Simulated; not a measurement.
# Y2CF2 (MXene monolayer): the band gap by level of theory

All numbers come from a plane-wave code. (Calculated; non-magnetic; the phase may be known or hypothetical.)

Y2CF2 (MXene monolayer), relaxed with r2SCAN. In-plane lattice: a = 3.565 Å, b = 3.565 Å, γ = 120.0°; thickness between the outer nuclei 5.05 Å. C has 6 Y at 2.47 Å; Y has 3 F at 2.36 Å and 3 C at 2.47 Å; F has 3 Y at 2.36 Å.

```xyz
5
Lattice="3.5654 0.0000 0.0000 -1.7827 3.0878 0.0000 0.0000 0.0000 33.2000" Properties=species:S:1:pos:R:3 pbc="T T F"
C     0.0000    0.0000   10.0000
Y     0.0000    2.0585   11.3709
Y     1.7827    1.0293    8.6291
F     1.7827    1.0293   12.5260
F     0.0000    2.0585    7.4740
```
The sheet repeats along a and b alone.

Relaxed lattice by functional, symmetry kept:
```csv
functional,k mesh,a (Å),thickness (Å)
PBE,12×12×1,3.574,5.09
r2SCAN,12×12×1,3.565,5.05
PBEsol,12×12×1,3.534,5.03
LDA,12×12×1,3.504,4.96
```

Gaps on the r2SCAN cell, each the least over its mesh and the special points:
```
  level   k mesh  gap (eV)      kind  edges  least direct gap (eV)       rough cost
    LDA  12×12×1      1.05  indirect  Γ → M                   1.22  15 core-seconds
    PBE  12×12×1      1.13  indirect  Γ → M                   1.32  20 core-seconds
PBE+SOC  12×12×1      1.13  indirect  Γ → M                   1.31   2 core-minutes
 r2SCAN  12×12×1      1.42  indirect  Γ → M                   1.60  40 core-seconds
r2SCANh    6×6×1      1.97  indirect  Γ → M                   2.17  23 core-minutes
  HSE06    6×6×1      1.92  indirect  Γ → M                   2.14   7 core-minutes
   PBE0    6×6×1      2.62  indirect  Γ → M                   2.84   7 core-minutes
```
PBE, PBE+SOC: smearing of 0.02 eV; the others have fixed occupations.
Wave cutoffs: 420 eV, 500 eV (r2SCAN, r2SCANh).
Costs come from shared machines and give only the order; PBE's includes the band path. The runs had 4 threads of Arm Neoverse V2 (shared host).

The HSE06 gap is indirect, 1.92 eV (Γ to M), below the direct gap of 2.14 eV at M. Spin-orbit coupling changes the PBE gap by -0.003 eV, to 1.13 eV.

r2SCAN covers 37 % of the step from PBE to HSE06, while HSE06 needs about 11 times r2SCAN's rough cost (on a coarser mesh). For gaps to 0.1 eV, spin-orbit coupling (up to 0.01 eV here) can be left out. Among these functionals the gap stays indirect.

Only the levels marked +SOC include spin-orbit coupling.

For some runs the program warns that the potential is rough where the density is thin, which bears on empty states near the vacuum.
